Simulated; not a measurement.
**Stability checks on a candidate for CoSi₃Ni₂**

The cell was found from a structure generator's guess, not taken from experiment.

Computed with an electronic-structure code, DFT PBE, scalar-relativistic, plane waves, PAW. Settings of the last relaxation (12-atom cell): 420 eV, 12×4×8 k points, Gaussian smearing of 0.10 eV, no spin polarisation.

```
CELL_PARAMETERS angstrom
3.18443 0.00000 0.00000
0.00000 9.21146 0.00000
0.00000 0.00000 4.72868
ATOMIC_POSITIONS crystal
Co 0.50000 0.50000 0.33840
Co 0.00000 0.00000 0.66160
Si 0.50000 0.83967 0.84352
Si 0.50000 0.16033 0.84352
Si 0.50000 0.50000 0.83706
Si 0.00000 0.66033 0.15648
Si 0.00000 0.00000 0.16294
Si 0.00000 0.33967 0.15648
Ni 0.50000 0.82776 0.33823
Ni 0.50000 0.17224 0.33823
Ni 0.00000 0.67224 0.66177
Ni 0.00000 0.32776 0.66177
```

Energies over the elements count from the elements' standard structures at the same level, with no fitted energy shifts.

Question: These tests were run: energy against the elements; random kick, then relaxation without symmetry; phonons on a 2×1×2 q mesh. What do they show?

Answer:

```csv
test,result
energy against the elements,−0.48 eV/atom
"random kick, then relaxation without symmetry",returns
phonons on a 2×1×2 q mesh,"no imaginary mode on the mesh, but the interpolation dips to 32i cm⁻¹ between its points"
```

It fails none of these tests outright. Other phases of the system weren't compared here, so this isn't yet thermodynamic stability. Undecided within the accuracy: phonons on a 2×1×2 q mesh.

Trial moments died out on the coarse mesh, so the last step has no spin; another magnetic start might hold. The kick test ran on a coarse mesh. The run for the phonons used a 12×4×8 k mesh and Fermi–Dirac smearing of 0.15 eV.

Wall times, where recorded: PBE single point (12 atoms), 38 s; PBE cell relaxation (2 runs, 12 atoms), 2.3 to 4.8 min each; PBE phonon run, 42 min. They ran on 4 threads of Intel Xeon at 2.7 GHz. Launch command: `dft run input.yaml --threads 4 --pin off --max-ram 8192MiB --backend cpu --events-out ev --progress --plain --runs-dir out`. The times give a sense of scale, and aren't a controlled comparison. The hosts were shared, so the times are rough. The program was a development build.
